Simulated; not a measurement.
# Two states of CoPdF₆

```xyz
8
Lattice="4.9067 0.0821 0.0048 -2.3823 4.2099 -0.0463 -0.0429 -2.8806 4.5635" Properties=species:S:1:pos:R:3 pbc="T T T"
Pd    2.2359    1.4270    4.4405
Co    0.2076    2.8123    2.1582
F    -0.9757    1.5081    3.3776
F     4.0012   -1.5067    3.4019
F     2.1473    0.0641    3.4998
F     3.7464   -0.1297    1.3929
F    -1.6686    2.8693    1.2069
F     0.6052    1.2160    1.1319
```

Level: PBE; 420 eV; 5×5×4 (shifted by 0, 0.5, 0.5 steps) mesh; fermi-dirac occupations (width 0.1 eV); the program, fixed geometry.

State A: no moments (no spin polarisation). State B: Co2 down (collinear spin).

Problem. Which state is lower, and how do they differ?

Solution. State B is lower by 94.9 meV an atom at zero smearing; in free energy at this smearing B lies -88.6 meV an atom from A.

| state | free energy (meV/atom) | largest moment in a small sphere (μB) | net moment (μB/cell) | gap on mesh (eV) | pressure (GPa) | largest force (eV/Å) |
| --- | --- | --- | --- | --- | --- | --- |
| A | 88.6 | 0.00 | 0.00 | metal | 25.7 | 11.59 |
| B | 0.0 | 2.46 | 3.00 | 0.21 | 29.5 | 11.36 |

Origin: a cell with some sites substituted, so it need not be a known compound. Caveats: semilocal functionals often miss the gap of such magnets; the k mesh is coarse if the cell is a metal; atoms or cell far from equilibrium; the gap is not wide against the smearing; odd electron count without spin polarisation, so a magnetic state may lie lower.

Of two timed runs behind this (inputs of 8 atoms), the shorter took 1.7 min of wall time and the longer 2.7 min, on one thread (processor not recorded). The program was a development build.
